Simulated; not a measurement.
All numbers below come from DFT PBE, scalar-relativistic, plane waves, PAW. Cutoff 420 eV, Γ-centred meshes of about 0.25 Å⁻¹ or finer for metals and 0.3 Å⁻¹ for insulators (2π included), Gaussian smearing. No spin polarisation.

Temperature and zero-point effects are left out.

Two forms of ZnCd3Se2S2 were relaxed alike.

A.

```
CELL_PARAMETERS angstrom
4.18526 -4.21390 0.00000
4.18526 4.21390 0.00000
0.00000 0.00000 5.94054
ATOMIC_POSITIONS crystal
Zn 0.00000 0.00000 0.01550
Cd 0.00000 0.50000 0.48708
Cd 0.50000 0.00000 0.48708
Cd 0.50000 0.50000 0.00794
Se 0.76296 0.23704 0.76309
Se 0.23704 0.76296 0.76309
S 0.23759 0.23759 0.23811
S 0.76241 0.76241 0.23811
```

B.

```
CELL_PARAMETERS angstrom
4.18129 0.00000 0.00000
0.00000 4.18129 0.00000
0.00000 0.00000 11.97117
ATOMIC_POSITIONS crystal
Zn 0.00000 0.00000 0.00000
Cd 0.50000 0.50000 0.77412
Cd 0.50000 0.50000 0.22588
Cd 0.00000 0.00000 0.50000
Se 0.50000 0.00000 0.63707
Se 0.00000 0.50000 0.36293
S 0.00000 0.50000 0.89893
S 0.50000 0.00000 0.10107
```

Task: Which is lower in energy, and by how much?

Result: They are level within the accuracy (1 meV/atom apart, with A the lower in these runs). A has space group Cmm2 (No. 35), 26.2 Å³/atom and a gap of 0.82 eV on its mesh; B has space group P-4m2 (No. 115), 26.2 Å³/atom and a gap of 0.78 eV. Counting S or Se atoms around Cd and Zn (for each partner element, those within 1.25 times its shortest distance or 1.15 times the sum of covalent radii, where it is the nearest in units of that sum or under 1.3), A and B both have Zn 4, Cd 4. Both come from trial cells of a structure search, whose lowest cell (Pmn2_1, 26.2 Å³/atom) lies 10 meV/atom below the lower of the two.

Kohn–Sham gaps at this level usually fall short of measured ones. With atoms moved at random, A came back. B had no clear such test and can be a saddle point. Some types were kept out of the candidates beforehand, so the set may lack a known form.

Timing: 3 of the runs behind this (PBE cell relaxation; inputs of 8 to 16 atoms) needed 59 s to 6.1 min of wall time each, on one thread of Intel Xeon 6975P-C (Granite Rapids). Launch command: `dft run input.yaml --threads 1 --pin off --max-ram 2560MiB --backend cpu --events-out ev --progress --plain --runs-dir out`. The hosts were shared with other jobs. The program was a development build.
